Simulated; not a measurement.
These are results of DFT PBE, scalar-relativistic, plane waves, PAW, not measurements. Each cell gets a short relaxation within its symmetry: 420 eV, a coarse mesh through Γ, smearing of 0.2 eV, at most 16 steps to 0.08 eV/Å and 0.8 GPa. No spin polarisation. Energies are free energies per atom, good to about 0.1 eV/atom between metallic cells, end volumes are rough, and groups of ends are read at 0.1 Å.

Two unrelaxed guesses for TiGa₆:

A.

```cif
data_structure
_symmetry_space_group_name_H-M 'I4/mmm'
_symmetry_Int_Tables_number 139
_cell_length_a 6.3316
_cell_length_b 6.3316
_cell_length_c 6.1842
_cell_angle_alpha 90.000
_cell_angle_beta 90.000
_cell_angle_gamma 90.000
_cell_volume 247.92
loop_
_atom_site_label
_atom_site_type_symbol
_atom_site_symmetry_multiplicity
_atom_site_Wyckoff_symbol
_atom_site_fract_x
_atom_site_fract_y
_atom_site_fract_z
_atom_site_occupancy
Ti1 Ti 2 a 0.00000 0.00000 0.00000 1
Ga1 Ga 4 c 0.00000 0.50000 0.00000 1
Ga2 Ga 8 f 0.25000 0.25000 0.25000 1
```

B.

```cif
data_structure
_symmetry_space_group_name_H-M 'F-43m'
_symmetry_Int_Tables_number 216
_cell_length_a 8.3885
_cell_length_b 8.3885
_cell_length_c 8.3885
_cell_angle_alpha 90.000
_cell_angle_beta 90.000
_cell_angle_gamma 90.000
_cell_volume 590.27
loop_
_atom_site_label
_atom_site_type_symbol
_atom_site_symmetry_multiplicity
_atom_site_Wyckoff_symbol
_atom_site_fract_x
_atom_site_fract_y
_atom_site_fract_z
_atom_site_occupancy
Ti1 Ti 4 c 0.25000 0.25000 0.25000 1
Ga1 Ga 16 e 0.38711 0.11289 0.38711 1
Ga2 Ga 4 b 0.50000 0.00000 0.00000 1
Ga3 Ga 4 d 0.25000 0.25000 0.75000 1
```

Task: Compare their energies before and after the relaxation.

Result: As given, A is lower by 1.47 eV/atom. Relaxed, A is lower by 0.79 eV/atom, so the order holds. A goes from I4/mmm at 17.7 Å³/atom to I4/mmm at 17.9 Å³/atom and gains 0.15 eV/atom. B goes from F-43m at 21.1 Å³/atom to F-43m at 28.9 Å³/atom and gains 0.83 eV/atom. The closest pair in A goes from Ti–Ga and Ga–Ga at 2.72 Å to Ti–Ga and Ga–Ga at 2.80 Å. The closest pair in B goes from Ti–Ga at 1.99 Å to Ti–Ga at 2.45 Å. At the end: counting all near atoms (those within 1.25 times the shortest distance at each site; a plus sign parts nearer from farther groups; a slash parts the counts of unlike sites), A has Ti 12, Ga 10 and B has Ti 4, Ga 4/20/16+6.

Of two of the runs behind this (PBE cell relaxation; inputs of 7 atoms), the shorter took 58 s of wall time and the longer 80 s, on one thread of Intel Xeon at 2.7 GHz. Launch command: `dft run input.yaml --threads 1 --pin off --max-ram 2560MiB --backend cpu --events-out ev --progress --plain --runs-dir out`. The hosts were shared, so the times are rough. The program was a development build.
